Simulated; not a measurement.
Mixing energy, order and entropy in SiGe

Method: DFT PBE, scalar-relativistic, plane waves, PAW.

Settings: cutoff 420 eV, Γ-centred mesh 5×5×4 on the computed 24-atom cell, Gaussian smearing of 0.02 eV; no spin polarisation.

Cells of 24 atoms on a diamond lattice, 12 Ge, 12 Si, each occupation relaxed without symmetry on a coarser mesh and computed once more. α is the first-shell Warren–Cowley parameter of unlike pairs (negative: unlike neighbours in excess, 0: random). ΔH counts from the elements in their standard crystals.

| cell | α | ΔH (meV/atom) | V (Å³/atom) | rms shift from sites (Å) |
| --- | --- | --- | --- | --- |
| 1 | 0.00 | 16 | 21.97 | 0.05 |
| 2 | -0.33 | 18 | 21.96 | 0.04 |
| 3 | 0.25 | 17 | 21.98 | 0.05 |

Q: Weigh the mixing energy against the ideal entropy.

A: Ideal mixing gives S = −k_B Σ x ln x = 0.693 k_B per atom (5.8 J/(mol K)), worth 60 meV/atom at 1000 K. The cell nearest to random, 1, has ΔH = 16 meV/atom. Against the pure elements it breaks even at T = ΔH/S = 260 K; above that the solution beats the pure elements, but parting into two partly mixed solutions pays up to a higher temperature (2ΔH/k_B, 1.4 times as high, for a regular binary solution at equal shares), and compounds may beat both. ΔH includes the cost of putting the elements on this lattice where they prefer another, and what the coarser relaxation leaves, which can only raise it; vibrational entropy is left out. An error of 8 meV/atom in ΔH, as mesh and relaxation can leave, moves such a temperature by 130 K.

Q: Does the alloy prefer like or unlike neighbours?

A: Across α from -0.33 to 0.25 the energy spans 3 meV/atom, a slope of -3 meV/atom per unit of α. That is within the noise of mesh and relaxation (about 8 meV/atom), so these cells show no preference.

The final mesh leaves forces up to 0.03 eV/Å and stresses up to 0.2 GPa.

Cost: 6 runs of about 16 core-minutes in all (earlier runs that led there not counted), on Intel Xeon 6975P-C (Granite Rapids) (shared hosts).